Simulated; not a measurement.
# Energy, volume and coordination in ScAl2N3

Level of theory: DFT PBE, scalar-relativistic, plane waves, PAW. All cells share a 420 eV cutoff and Γ-centred k meshes spaced at most about 0.3 Å⁻¹ (2π included). No spin polarisation.

Temperature and zero-point effects are left out. Rows are sorted by volume; energies count from the lowest form computed. Coordination counts N atoms around Al and Sc (those within 1.25 times the shortest such distance or 1.15 times the sum of covalent radii, 1.27 where that leaves under three). The table shows 5 of 14 forms computed.

| row | form | source | atoms | coordination | V (Å³/atom) | gap on mesh (eV) | ΔE (meV/atom) |
| --- | --- | --- | --- | --- | --- | --- | --- |
| 1 | P-3m1 | invented | 6 | Sc 6, Al 6 | 9.5 | 1.07 | ? |
| 2 | Immm | invented | 6 | Sc 6, Al 6 | 9.6 | 1.39 | 112 |
| 3 | Cmc2_1 | invented | 12 | Sc 4, Al 4 | 11.7 | 2.99 | 0 |
| 4 | P31m | invented | 12 | Sc 4, Al 4 | 11.9 | 3.47 | 42 |
| 5 | P6_3mc | invented | 12 | Sc 4, Al 4 | 11.9 | 3.22 | 61 |

The cell of row 1:

```
CELL_PARAMETERS angstrom
2.99656 0.00000 0.00000
-1.49828 2.59510 0.00000
0.00000 0.00000 7.30744
ATOMIC_POSITIONS crystal
Sc 0.00000 0.00000 0.00000
Al 0.66667 0.33333 0.66047
Al 0.33333 0.66667 0.33953
N 0.33333 0.66667 0.81603
N 0.66667 0.33333 0.18397
N 0.00000 0.00000 0.50000
```

Question: How far above the lowest form does the open row lie?

Answer: 88 meV/atom, which puts it above row 5 and below row 2. Counting N atoms around Al and Sc, row 1 has Sc 6, Al 6 and the lowest form (row 3) has Sc 4, Al 4. Shaken at random and relaxed again, this cell came back.

An observed structure of this formula, if there is one, may be missing.

Kohn–Sham gaps at this level usually fall short of measured ones. Cells without such a test can be saddle points. Some structure types and database cells were kept out of the candidates from the start, so a known form may be missing.

The six-coordinate forms are denser but lie higher in energy than all three four-coordinate ones, with the open row at 88 meV/atom. Its cell is a rocksalt-like stacking with cations ordered in layers. The order reflects a compromise between the cations: Al is small and bonds well to N in tetrahedral, sp3-like surroundings, as in wurtzite AlN, whereas the larger Sc, with empty d states, prefers the octahedral sites of rocksalt ScN. With two Al per Sc, the Al preference probably prevails.

Coordination isn't the whole story, since the four-coordinate forms still span 61 meV/atom, which suggests that cation order and the strain around the oversized Sc matter too. The gaps are wider in the four-coordinate group, but within it the lowest-energy form has the smallest gap, so gap width is no guide to stability. Pressure should favour the compact six-coordinate forms through their smaller volume. Comparing forms of one composition does not show whether any of them resists separation into AlN and ScN.
